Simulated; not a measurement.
Level of theory: DFT, PBE, scalar-relativistic, no spin polarisation; plane waves to 420 eV with PAW datasets, Γ-centred 10×10×10 mesh, 0.05 eV Gaussian smearing. The datasets are the program's generated set soft_2.

A crystal of composition XSi, relaxed at this level of theory, gives this pattern between 10° and 80°.

Cu Kα1 powder pattern (kinematic, no thermal factors).
2θ (°) (relative intensity): 23.34 (30), 33.24 (100), 41.01 (10), 47.71 (18), 53.77 (13), 59.39 (36), 69.78 (11), 74.70 (6), 79.51 (16)

Task: Which lattice and cell does the pattern come from?

Result: Cubic, space group Pm-3m (No. 221), a = 3.809 Å, b = 3.809 Å, c = 3.809 Å, α = 90.00°, β = 90.00°, γ = 90.00°. The line positions fix the lattice at most, not the space group, and lines under 1 % of the strongest aren't listed; this is the group of the computed cell.

The calculation on XSi, where X is one element, gave:

- Band gap: zero (metallic)
- Density of states at the Fermi level: 0.56 states/(eV·atom)
- Bader charges: X 1.25; Si -1.25 e
- Formation energy from the elements (0 K, uncorrected): -0.11 eV/atom
- Bulk modulus (Birch–Murnaghan): 35 GPa

Sites: X on 1a, Si on 1b.

Task: Which element is X?
A. Sr
B. Y
C. Rb
D. Zr

Result: A. X is Sr, so the compound is SrSi.

This is a trial structure; measured cells of the compound in the Crystallography Open Database are in space group Cmcm.

The equation of state has an unusual shape (B0′ outside 2.8 to 7.5), so B0 is less sure.

Run times: 8 of the runs behind this (PBE single point; inputs of 2 atoms) took 1.1 to 7.6 s of wall time each (median 1.3 s), on 2 threads of Arm Neoverse V2. Launch command: `dft run input.yaml --threads 2 --pin off --max-ram 2662MiB --backend cpu --events-out ev --progress --plain --runs-dir out`. The hosts were shared, so the times are rough. The program was a development build.
